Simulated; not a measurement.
**MgI₂: a two-dimensional sheet**

The cell was found from a structure generator's guess, not taken from experiment.

Level of theory: DFT PBE, scalar-relativistic, plane waves, PAW. Cutoff 420 eV; k points 6×6×1 on the computed 3-atom cell (Γ-centred); Gaussian smearing, width 0.02 eV; no spin polarisation.

Only a and b repeat, and vacuum parts the sheet from its images along c.

```cif
data_structure
_symmetry_space_group_name_H-M 'P 1'
_symmetry_Int_Tables_number 1
_cell_length_a 4.4018
_cell_length_b 4.4018
_cell_length_c 29.9345
_cell_angle_alpha 90.000
_cell_angle_beta 90.000
_cell_angle_gamma 90.000
_cell_volume 580.01
loop_
_atom_site_label
_atom_site_type_symbol
_atom_site_fract_x
_atom_site_fract_y
_atom_site_fract_z
_atom_site_occupancy
Mg1 Mg 0.50000 0.50000 0.30066 1
I1 I 0.00000 0.50000 0.35681 1
I2 I 0.50000 0.00000 0.24450 1
```

Energies over the elements count from the elements' standard structures at the same level, with no fitted energy shifts.

```json
{
  "Layer group": "p-4m2 (No. 59)",
  "In-plane cell": "a = 4.402 Å, b = 4.402 Å, γ = 90.0°",
  "Area per atom": "6.46 Å²",
  "Thickness between the outermost nuclei": "3.36 Å",
  "Formation energy": "−1.025 eV/atom",
  "Band gap over mesh and path": "3.57 eV",
  "Löwdin character of the top 1 eV of the valence band": "I 5p 99 %",
  "Löwdin character of the lowest 1 eV of the conduction band": "Mg 3s 52 %, I 5p 20 %, unprojected 23 %",
  "Bader charges (e)": "Mg1 1.59, I2 -0.80, I3 -0.80"
}
```

Levels along Γ–X–M–Γ, in eV from a zero inside the gap, sorted by energy at each point. Points in fractions of the primitive reciprocal vectors: Γ (0.000 0.000 0.000), X (0.000 0.500 0.000), M (0.500 0.500 0.000).
```tsv
point	k (1/Å, with 2π)	band 19	band 20	band 21	band 22	band 23	band 24	band 25
Γ	0.000	-2.94	-2.67	-1.94	-1.94	1.79	2.54	4.00
-	0.357	-2.85	-2.81	-2.39	-1.86	2.34	3.67	3.95
X	0.714	-2.95	-2.75	-2.63	-1.79	2.44	4.09	4.30
-	1.071	-3.48	-2.94	-2.73	-2.32	3.13	3.58	3.69
M	1.427	-3.24	-2.98	-2.98	-2.62	2.97	2.97	3.00
-	1.932	-3.36	-2.81	-2.60	-2.23	3.29	3.95	3.95
Γ	2.437	-2.94	-2.67	-1.94	-1.94	1.79	2.54	4.00
```

The last run used a 6×6×1 mesh for its 3-atom cell and Gaussian smearing of 0.02 eV. These runs have no spin–orbit coupling, which can matter for I. Kohn–Sham gaps at this level usually fall short of measured ones. The missing spin–orbit coupling can work the other way here. The reference form of I is held partly by dispersion forces, which this level lacks.

Timing: one of the runs behind this, the PBE single point (3 atoms in its input), took 75 s (wall time) on one thread of Arm Neoverse V2, with a peak memory of 0.76 GiB. Launch command: `dft run input.yaml --threads 1 --pin off --max-ram 3072MiB --backend cpu --events-out ev --progress --plain --runs-dir out`. The host was shared, so the time is rough. The program was a development build.
